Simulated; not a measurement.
# Ag started at a second open point in α-quartz SiO2, 73 atoms, charge +1

All numbers come from an electronic-structure code (PAW, plane waves, no spin–orbit coupling) at the single k point (¼, ¼, ¼) without its symmetry partners. The atoms were relaxed with PBEsol in a fixed cell; other functionals are single points on those atoms unless said otherwise. The valence top and gap of the host come from its small cell on a dense mesh, with the band extrema sought between the mesh points, lined up by the mean potential, PBEsol gap 5.72 eV, HSE06 gap 7.67 eV. The charge correction uses an assumed dielectric constant of 4.5.

Relaxed structure:

```
Si O Ag
1.0
     9.90164    0.00000    0.00000
    -4.95082    8.57507    0.00000
     0.00000    0.00000   10.88588
Si O Ag
24 48 1
Direct
  0.24487 0.00985 0.16143
  0.23828 0.99602 0.66558
  0.24946 0.50736 0.17081
  0.20156 0.48918 0.67030
  0.72282 0.99814 0.15859
  0.73669 0.99681 0.66834
  0.73226 0.50557 0.17217
  0.76156 0.50559 0.66840
  0.99594 0.23266 0.32283
  0.98668 0.23208 0.84352
  0.01312 0.74524 0.32277
  0.00384 0.73653 0.84344
  0.49293 0.24306 0.34032
  0.50686 0.24989 0.82598
  0.50856 0.73455 0.33776
  0.49124 0.72607 0.82850
  0.26767 0.27329 0.99406
  0.23830 0.24394 0.49790
  0.27706 0.77535 0.00773
  0.26331 0.76011 0.49786
  0.75496 0.26487 0.00486
  0.76163 0.25790 0.50062
  0.75051 0.75804 0.99544
  0.79829 0.78756 0.49600
  0.21385 0.13975 0.09864
  0.18789 0.11229 0.60186
  0.23439 0.65280 0.11972
  0.18458 0.62416 0.60225
  0.68040 0.12548 0.10587
  0.70192 0.12451 0.60622
  0.70254 0.63649 0.10895
  0.75536 0.65225 0.60192
  0.36019 0.08258 0.27889
  0.37800 0.08912 0.76283
  0.38381 0.56883 0.27726
  0.34785 0.56634 0.76770
  0.87002 0.07837 0.25126
  0.85471 0.06893 0.78382
  0.86692 0.58220 0.27693
  0.88101 0.57023 0.78178
  0.41313 0.29909 0.44653
  0.42878 0.30704 0.92902
  0.42632 0.77514 0.45057
  0.42714 0.79739 0.93094
  0.91478 0.27863 0.43145
  0.91931 0.28474 0.95779
  0.95652 0.82308 0.42867
  0.91509 0.79440 0.93580
  0.11858 0.18911 0.38470
  0.13286 0.21525 0.88938
  0.14499 0.71402 0.38255
  0.12942 0.70807 0.91546
  0.62152 0.21090 0.40366
  0.63942 0.22198 0.88750
  0.65178 0.71810 0.39878
  0.61570 0.68496 0.88934
  0.08473 0.37877 0.23000
  0.04326 0.36636 0.73749
  0.08059 0.86515 0.20842
  0.08517 0.86316 0.73450
  0.57113 0.37808 0.23714
  0.58671 0.38549 0.71958
  0.57264 0.86955 0.23495
  0.57373 0.84850 0.71547
  0.29774 0.43406 0.05731
  0.24469 0.39677 0.56458
  0.31960 0.94512 0.06050
  0.29838 0.92266 0.56005
  0.78604 0.42585 0.06759
  0.81204 0.42461 0.56428
  0.76597 0.91869 0.04660
  0.81548 0.93968 0.56393
  0.49998 0.55724 0.58339
```

Chemical potentials μ are those of reference phases of the elements at zero temperature by the same functional (the usual solids, diamond for C, grey Sn, and the molecules H2, N2, O2, F2, Cl2, Br2 and S8).

```csv
functional,E(defect) − E(host) − Σ nμ + q·E_VBM (eV),monopole (eV),alignment (eV),formation energy at E_F = VBM (eV),moment (μB),"wall time, shared host"
PBEsol,-0.86,0.47,0.29,-0.10,0 (no spin),18 s on NVIDIA GB300 (relaxation)
HSE06,-2.16,0.47,0.30,-1.39,0 (no spin),35 s on NVIDIA GB300
```

HSE06 one-electron levels near the gap (the ten most localised at most), from the host's valence top, not corrected for the charge's images:

| level (eV) | spin | filling | atoms sharing it | element of the atom with most weight |
| --- | --- | --- | --- | --- |
| -0.12 | both | 2.00 | 14.2 | Ag |
| -0.02 | both | 2.00 | 18.9 | Ag |
| 0.02 | both | 2.00 | 26.2 | spread |
| 0.06 | both | 2.00 | 29.4 | spread |
| 0.08 | both | 2.00 | 27.7 | spread |
| 0.11 | both | 2.00 | 27.6 | spread |
| 0.17 | both | 2.00 | 7.5 | Ag |
| 0.22 | both | 2.00 | 4.8 | Ag |
| 1.11 | both | 2.00 | 2.8 | Ag |
| 7.66 | both | 0.00 | 8.2 | Ag |

All elements are taken at their own reference at once; growth conditions shift these energies, within the limits that competing phases set.

One k point and a cell of this size can leave errors of several tenths of an eV in such numbers.

The filled, Ag-centred level at 1.11 eV lies low in the HSE06 gap and fits Ag⁺ with a full 4d shell, probably pushed above the oxygen 2p band by antibonding Ag 4d–O 2p mixing. The relaxed coordinates agree with this picture: Ag has two closest oxygens in a nearly linear arrangement and further ones at clearly longer distances, a familiar preference of Ag(I), often linked to 4d–5s mixing.

The negative HSE06 formation energy, -1.39 eV, applies with the Fermi level at the valence top, where the electron given up by silver enters a very deep reservoir. The cost rises as the Fermi level does, so the value does not imply spontaneous uptake of metallic silver by ordinary insulating quartz. PBEsol gives a value too close to zero to settle the sign, and the lower HSE06 result probably reflects in large part a deeper valence top. Whether the filled gap level can trap a hole, giving Ag²⁺, would require the relaxed doubly positive state.
